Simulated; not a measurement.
The calculation used DFT PBE, scalar-relativistic, plane waves, PAW. Several structures of InAg₄Cl₃ from a search were relaxed, and the powder pattern of one of them was computed from 10° to 70° in 2θ (λ = 1.5406 Å).

Cu Kα1 powder pattern (kinematic, no thermal factors).
2θ (°) (relative intensity): 14.05 (100), 14.38 (12), 20.16 (15), 24.47 (6), 28.32 (17), 28.49 (32), 29.00 (6), 31.90 (29), 32.36 (10), 37.77 (17), 38.29 (17), 40.61 (15), 40.98 (29), 43.06 (4), 44.11 (8), 45.63 (21), 46.52 (8), 48.31 (4), 50.15 (11), 51.08 (2), 52.45 (2), 52.75 (14), 53.26 (4), 54.58 (4), 59.44 (8), 60.68 (2), 60.95 (2), 63.35 (3), 64.45 (5), 65.87 (2), 66.43 (5), 66.69 (3), 67.73 (2), 68.20 (2), 68.97 (6)

**Question.** Which structure gives it?
A.

```cif
data_structure
_symmetry_space_group_name_H-M 'R3m:H'
_symmetry_Int_Tables_number 160
_cell_length_a 7.4325
_cell_length_b 7.4325
_cell_length_c 15.3401
_cell_angle_alpha 90.000
_cell_angle_beta 90.000
_cell_angle_gamma 120.000
_cell_volume 733.88
loop_
_atom_site_label
_atom_site_type_symbol
_atom_site_symmetry_multiplicity
_atom_site_Wyckoff_symbol
_atom_site_fract_x
_atom_site_fract_y
_atom_site_fract_z
_atom_site_occupancy
In1 In 3 a 0.33333 0.66667 0.86133 1
Ag1 Ag 3 a 0.33333 0.66667 0.19314 1
Ag2 Ag 9 b 0.20846 0.79154 0.33937 1
Cl1 Cl 9 b 0.17025 0.82975 0.07758 1
```

B.

```cif
data_structure
_symmetry_space_group_name_H-M 'P3m1'
_symmetry_Int_Tables_number 156
_cell_length_a 7.2705
_cell_length_b 7.2705
_cell_length_c 6.1540
_cell_angle_alpha 90.000
_cell_angle_beta 90.000
_cell_angle_gamma 120.000
_cell_volume 281.72
loop_
_atom_site_label
_atom_site_type_symbol
_atom_site_symmetry_multiplicity
_atom_site_Wyckoff_symbol
_atom_site_fract_x
_atom_site_fract_y
_atom_site_fract_z
_atom_site_occupancy
In1 In 1 a 0.00000 0.00000 0.45482 1
Ag1 Ag 3 d 0.79736 0.20264 0.13806 1
Ag2 Ag 1 c 0.66667 0.33333 0.49315 1
Cl1 Cl 3 d 0.83923 0.16077 0.73652 1
```

C.

```cif
data_structure
_symmetry_space_group_name_H-M 'P-4m2'
_symmetry_Int_Tables_number 115
_cell_length_a 3.6854
_cell_length_b 3.6854
_cell_length_c 15.5448
_cell_angle_alpha 90.000
_cell_angle_beta 90.000
_cell_angle_gamma 90.000
_cell_volume 211.13
loop_
_atom_site_label
_atom_site_type_symbol
_atom_site_symmetry_multiplicity
_atom_site_Wyckoff_symbol
_atom_site_fract_x
_atom_site_fract_y
_atom_site_fract_z
_atom_site_occupancy
In1 In 1 a 0.00000 0.00000 0.00000 1
Ag1 Ag 2 g 0.50000 0.00000 0.86654 1
Ag2 Ag 2 g 0.50000 0.00000 0.37901 1
Cl1 Cl 1 d 0.00000 0.00000 0.50000 1
Cl2 Cl 2 e 0.00000 0.00000 0.74168 1
```

**Answer.** B. Its strongest line, at 2θ = 14.05°, has d = λ/(2 sin θ) = 6.297 Å and is the (1 0 0) reflection of the conventional P3m1 cell with a = 7.271 Å, c = 6.154 Å. The others have their strongest lines at 14.9° (R3m); 26.8° (P-4m2). In energy it lies 80 meV/atom above the lowest of those shown.

These are computed cells and needn't be stable.

Timing: 3 of the runs behind this (PBE cell relaxation; inputs of 8 atoms) needed 83 s to 3.2 min of wall time each, on one thread of Arm Neoverse V2. Launch command: `dft run input.yaml --threads 1 --pin off --max-ram 2560MiB --backend cpu --events-out ev --progress --plain --runs-dir out`. The hosts were shared, so the times are rough. The program was a development build.
